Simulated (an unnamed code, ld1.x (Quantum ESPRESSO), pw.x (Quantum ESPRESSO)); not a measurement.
## Equation-of-state test of one TM potential (magnesium)

magnesium, norm-conserving Troullier–Martins (Kleinman–Bylander form), made with ld1.x (Quantum ESPRESSO) 7.5 (PBE, scalar-relativistic). Core [Ne], reference 3s2 3p0. Waves: 3s (bound): rc 1.90 bohr; 3p (bound, empty): rc 2.95 bohr; 3d channel at 0.16 Ry: rc 3.20 bohr. Local part: all-electron potential smoothed inside 1.90 bohr (lloc = -2). Core correction: a·sin(br)/r model core inside 1.75 bohr.

Atomic tests: cutoffs needed: 6 Ry and 18 Ry (the cutoffs (Ry, on a coarse ladder) from which the occupation-weighted sum of valence levels, in a spherical-Bessel basis at the reference potential, stays within 10 and 1 mRy of its value at 400 Ry); ghost test: no extra level below or beside the all-electron valence levels (s, p, d, f tested) (spherical-Bessel basis up to 400 Ry, 20 bohr box); largest excitation error: +44 meV (all-electron minus pseudo) for 3s0 3p1, out of 5 test configurations.

Crystal test: sc Mg in pw.x 7.5, no spin, 11³ k-points, Fermi–Dirac smearing 0.01 Ry, cutoffs 50/200 Ry. The reference is all-electron LAPW (unnamed code) with the same functional, mesh and smearing; V0 and B0 come from Birch–Murnaghan fits to the pressures at five volumes. Errors are pseudo minus all-electron; Δ is the rms difference of the E(V) curves that follow from these fits, minima aligned, over ±6 % about the mean V0. Mesh and smearing are coarse, so the numbers serve the comparison and aren't converged zero-temperature values; the lattice is a test structure that the element need not adopt.

All-electron: a0 = 3.021 Å (V0 = 27.58 Å³/atom), B0 = 22.7 GPa.

Question: How far does the potential miss the all-electron equation of state?

Answer: mean pressure error (GPa): -0.16; a0 (Å): 3.014; a0 error (%): -0.25; B0 error (%): -0.5; Δ (meV/atom): 1.0. The largest radius (3.20 bohr) exceeds half the bond length (2.86 bohr), so the spheres overlap, which is one possible source of error among others.

```
V (Å³/atom)  P all-electron (GPa)  P pseudo (GPa)
     26.402                  1.08            0.88
     27.097                  0.42            0.24
     27.792                 -0.17           -0.33
     28.487                 -0.69           -0.83
     29.182                 -1.14           -1.27
```

Question: At the middle volume, how do free energy and pressure move when the wave cutoff is lowered (ecutrho kept at four times it)?

Answer:

| cutoff (Ry) | shift of F (meV/atom) | shift of P (GPa) |
| --- | --- | --- |
| 22 | +4.1 | -0.07 |
| 30 | +1.5 | -0.00 |
| 40 | +0.6 | -0.01 |

The run at the middle volume (56 k-points, 7 iterations) took about 3 s on one core of a shared host (Neoverse-V2, 192 threads, 1485 GiB, load 44).
